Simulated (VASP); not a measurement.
**TlF3: single point with PBE**

Crystal: TlF3.

```
Tl F
1.0
     4.36639    0.00000    0.00000
     0.00000    4.36639    0.00000
     0.00000    0.00000    4.36639
Tl F
1 3
Cartesian
  2.1832 2.1832 2.1832
  2.1832 2.1832 0.0000
  0.0000 2.1832 2.1832
  2.1832 0.0000 2.1832
```

The cell was built by a generator and needn't be a form met in nature.

```
Program                : VASP 6.6.1
Task                   : single point
Functional             : PBE
Potentials or basis    : VASP PAW PBE potentials, release 64 (Tl_d, F)
Cutoff                 : 520 eV
k mesh                 : 6 × 6 × 6
Occupations            : gaussian, width 0.02 eV
Spin                   : no spin polarisation
Dipole correction      : no
Further INCAR settings : ALGO = Fast; EDIFF = 1e-06; NBANDS = 25
```

* Pressure: 0.0 GPa
* Band gap on the k mesh: 0.68 eV, indirect (least direct gap 1.53 eV)

Levels at points of the mesh, in eV from the valence-band top:
| k point | band 14 | band 15 | band 16 | band 17 | band 18 | band 19 | band 20 | band 21 |
| --- | --- | --- | --- | --- | --- | --- | --- | --- |
| (0.00, 0.00, 0.00) | -0.95 | -0.84 | -0.84 | -0.84 | 0.68 | 9.01 | 12.71 | 12.71 |
| (0.50, 0.00, 0.00) | -0.90 | -0.90 | -0.76 | -0.76 | 3.75 | 8.59 | 12.05 | 12.65 |
| (0.50, 0.50, 0.00) | -0.75 | -0.75 | -0.45 | 0.00 | 5.33 | 9.40 | 9.40 | 10.86 |
| (0.50, 0.50, 0.50) | -0.45 | -0.45 | 0.00 | 0.00 | 6.65 | 9.54 | 9.54 | 9.54 |

It took 42 s on 1 thread of AMD EPYC 7R43 64-Core Processor (Zen 3) (shared host), peak memory 0.16 GiB.

Caveat: spin-orbit coupling is left out, which as a rule narrows the gap of such compounds by several tenths of an eV. A k mesh can miss the band edges.
